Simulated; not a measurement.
A relaxation computed with an electronic-structure code, from input to last step.

```yaml
crystal:
  lattice:
    - [3.9833109914, 0.0, 0.0]
    - [0.0, 5.5326892068, 0.0]
    - [0.0, 0.0, 6.1972236611]
  atoms:
    - { symbol: K, position: [0.0, 0.875, 0.25] }
    - { symbol: K, position: [0.5, 0.125, 0.75] }
    - { symbol: Ge, position: [0.0, 0.3333333333, 0.125] }
    - { symbol: Ge, position: [0.5, 0.6666666667, 0.625] }
basis:
  ecutwfc: 420
kpoints:
  mp_grid: { grid: [4, 4, 4] }
hamiltonian:
  xc: pbe
scf:
  occupations: { method: gaussian, width: 0.1 }
  lower_state_search: "off"
output:
  forces: true
  stress: true
  eigenvalues: true
relax:
  adjacent_minimum: "off"
  f_tol: 0.04
  max_steps: 70
  cell: { stress_tol: 0.4 }
```

```bash
dft run input.yaml --threads 1 --pin off --max-ram 2560MiB --backend cpu --events-out ev --progress --plain --runs-dir out
```

All numbers below come from DFT PBE, scalar-relativistic, plane waves, PAW.

Of 29 frames 10 are shown, positions in Å and forces in eV/Å; the SCF threshold varies from step to step. Steps run on the plane waves of an earlier cell, with a Pulay correction in the pressure. The basis is chosen afresh for the last frame, the zero of the energies, and at times for earlier ones too; energy and pressure step there, also at an unchanged geometry. Here that happened at steps 13 (-35 meV/atom, 1.5 GPa), 23 (-22 meV/atom, 1.0 GPa); the frames before carry an error of that size.

```xyz
4
Lattice="3.9833 0.0000 0.0000 0.0000 5.5327 0.0000 0.0000 0.0000 6.1972" Properties=species:S:1:pos:R:3:forces:R:3 pbc="T T T" step=1 free_energy_over_end_meV_per_atom=930.79 pressure_GPa=3.83
K     0.0000    4.8411    1.5493    0.0000   -1.5379    0.3298
K     1.9917    0.6916    4.6479    0.0000    1.5379    0.3298
Ge    0.0000    1.8442    0.7747    0.0000    2.1410   -0.3298
Ge    1.9917    3.6885    3.8733    0.0000   -2.1410   -0.3298
4
Lattice="3.7373 0.0000 0.0000 0.0000 6.2987 0.0000 0.0000 0.0000 5.6626" Properties=species:S:1:pos:R:3:forces:R:3 pbc="T T T" step=4 free_energy_over_end_meV_per_atom=449.70 pressure_GPa=-0.44
K     0.0000    5.6330    1.3822    0.0000   -0.0765    0.0153
K     1.8687    0.6657    4.2135    0.0000    0.0765    0.0153
Ge    0.0000    2.6231    0.7413    0.0000    0.0728   -0.0154
Ge    1.8687    3.6755    3.5725    0.0000   -0.0728   -0.0154
4
Lattice="3.6139 0.0000 0.0000 0.0000 6.7890 0.0000 0.0000 0.0000 4.7444" Properties=species:S:1:pos:R:3:forces:R:3 pbc="T T T" step=7 free_energy_over_end_meV_per_atom=256.71 pressure_GPa=-0.68
K     0.0000    5.9139    0.9964    0.0000   -0.2993   -0.1454
K     1.8069    0.8751    3.3686    0.0000    0.2993   -0.1454
Ge    0.0000    2.8127    0.7827    0.0000    0.0240    0.1453
Ge    1.8069    3.9763    3.1550    0.0000   -0.0240    0.1453
4
Lattice="3.6159 0.0000 0.0000 0.0000 7.1538 0.0000 0.0000 0.0000 4.2136" Properties=species:S:1:pos:R:3:forces:R:3 pbc="T T T" step=10 free_energy_over_end_meV_per_atom=188.45 pressure_GPa=0.16
K     0.0000    6.0829    0.7959    0.0000   -0.0190   -0.0118
K     1.8080    1.0709    2.9027    0.0000    0.0190   -0.0118
Ge    0.0000    3.0296    0.7842    0.0000   -0.1201    0.0118
Ge    1.8080    4.1242    2.8910    0.0000    0.1201    0.0118
4
Lattice="3.6172 0.0000 0.0000 0.0000 7.1569 0.0000 0.0000 0.0000 4.2335" Properties=species:S:1:pos:R:3:forces:R:3 pbc="T T T" step=13 free_energy_over_end_meV_per_atom=153.34 pressure_GPa=1.48
K     0.0000    6.0767    0.7928    0.0000   -0.0009    0.0021
K     1.8086    1.0802    2.9096    0.0000    0.0009    0.0021
Ge    0.0000    3.0147    0.7948    0.0000    0.0100   -0.0021
Ge    1.8086    4.1421    2.9116    0.0000   -0.0100   -0.0021
4
Lattice="3.5849 0.0000 0.0000 0.0000 8.0456 0.0000 0.0000 0.0000 4.1010" Properties=species:S:1:pos:R:3:forces:R:3 pbc="T T T" step=17 free_energy_over_end_meV_per_atom=87.43 pressure_GPa=0.75
K     0.0000    6.6387    0.7681    0.0000    0.0042    0.0014
K     1.7925    1.4069    2.8186    0.0000   -0.0042    0.0014
Ge    0.0000    3.4987    0.7697    0.0000   -0.0083   -0.0014
Ge    1.7925    4.5469    2.8202    0.0000    0.0083   -0.0014
4
Lattice="3.5235 0.0000 0.0000 0.0000 8.8533 0.0000 0.0000 0.0000 3.9964" Properties=species:S:1:pos:R:3:forces:R:3 pbc="T T T" step=20 free_energy_over_end_meV_per_atom=55.12 pressure_GPa=0.00
K     0.0000    7.1863    0.7491    0.0000   -0.0482    0.0003
K     1.7617    1.6670    2.7473    0.0000    0.0482    0.0003
Ge    0.0000    3.9373    0.7496    0.0000    0.1204   -0.0003
Ge    1.7617    4.9160    2.7478    0.0000   -0.1204   -0.0003
4
Lattice="3.5136 0.0000 0.0000 0.0000 8.9502 0.0000 0.0000 0.0000 3.9613" Properties=species:S:1:pos:R:3:forces:R:3 pbc="T T T" step=23 free_energy_over_end_meV_per_atom=31.52 pressure_GPa=1.14
K     0.0000    7.2448    0.7424    0.0000    0.0058    0.0004
K     1.7568    1.7053    2.7230    0.0000   -0.0058    0.0004
Ge    0.0000    4.0150    0.7431    0.0000   -0.0304   -0.0004
Ge    1.7568    4.9352    2.7237    0.0000    0.0304   -0.0004
4
Lattice="3.5071 0.0000 0.0000 0.0000 9.5520 0.0000 0.0000 0.0000 3.9583" Properties=species:S:1:pos:R:3:forces:R:3 pbc="T T T" step=26 free_energy_over_end_meV_per_atom=6.26 pressure_GPa=0.44
K     0.0000    7.6428    0.7421    0.0000    0.0102    0.0001
K     1.7535    1.9092    2.7212    0.0000   -0.0102    0.0001
Ge    0.0000    4.3486    0.7423    0.0000   -0.0412   -0.0001
Ge    1.7535    5.2034    2.7214    0.0000    0.0412   -0.0001
4
Lattice="3.5050 0.0000 0.0000 0.0000 9.9701 0.0000 0.0000 0.0000 3.9460" Properties=species:S:1:pos:R:3:forces:R:3 pbc="T T T" step=29 free_energy_over_end_meV_per_atom=0.00 pressure_GPa=0.03
K     0.0000    7.9087    0.7400    0.0000   -0.0124   -0.0001
K     1.7525    2.0614    2.7130    0.0000    0.0124   -0.0001
Ge    0.0000    4.5564    0.7397    0.0000   -0.0040    0.0001
Ge    1.7525    5.4137    2.7127    0.0000    0.0040    0.0001
```

The start is a random arrangement. At the end the space group is Pmmn (tolerance 0.05 Å).

It took 5.3 min on 1 thread of Arm Neoverse V1 (shared host), peak memory 0.38 GiB.

The k mesh is coarse.